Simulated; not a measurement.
# LiCl, a known structure type with other elements, at an estimated volume

```
Cl Li
1.0
     0.00000    2.66350    2.66350
     2.66350    0.00000    2.66350
     2.66350    2.66350    0.00000
Cl Li
1 1
Cartesian
  2.6635 2.6635 2.6635
  0.0000 0.0000 0.0000
```

Level: r2SCAN, no spin polarisation; 500 eV; 8×8×8 Γ-centred mesh; cold occupations (width 0.0811 eV); the program, fixed geometry.

Question: Which orbitals make up the band edges?

Answer: Within 0.7 eV of the edges, the states project mainly on Cl p (99 %) below the gap and on Li s (67 %) and Cl s (24 %) above it.

Question: Is the cell too large or too small?

Answer: The pressure is -3.3 GPa (compression positive), so with the atoms held at these fractions the cell would first shrink.

Question: Describe some of the short contacts.

Answer: Cl–Li at 2.66 Å: least valence density 0.06 e/Å³ and ELF 0.01 there, a closed-shell (ionic or weak) contact. Both are smooth PAW fields, read partly inside the augmentation spheres.

Question: Is it stable against the elements?

Answer: -2.05 eV an atom against the elements' usual phases (free molecules for gases, crystals otherwise, with no correction for O₂ or N₂), so it is bound against them; other compounds may still compete. Relaxing would lower it.

Question: Which element gives electrons and which takes them?

Answer: Bader charges in e: Li +0.92, Cl -0.92. In the mean Li gives up most and Cl takes most.

Question: What is the band gap?

Answer: The gap is 6.58 eV, direct at the points sampled.

Origin: a known structure type with other elements, at an estimated volume, so it need not be a known compound.

Run time, from a saved density: 8.6 s on 1 thread of Arm Neoverse V2, on a shared host, peak memory 0.41 GiB. The time holds forces, stress, Bader, DOS, bands, ELF.
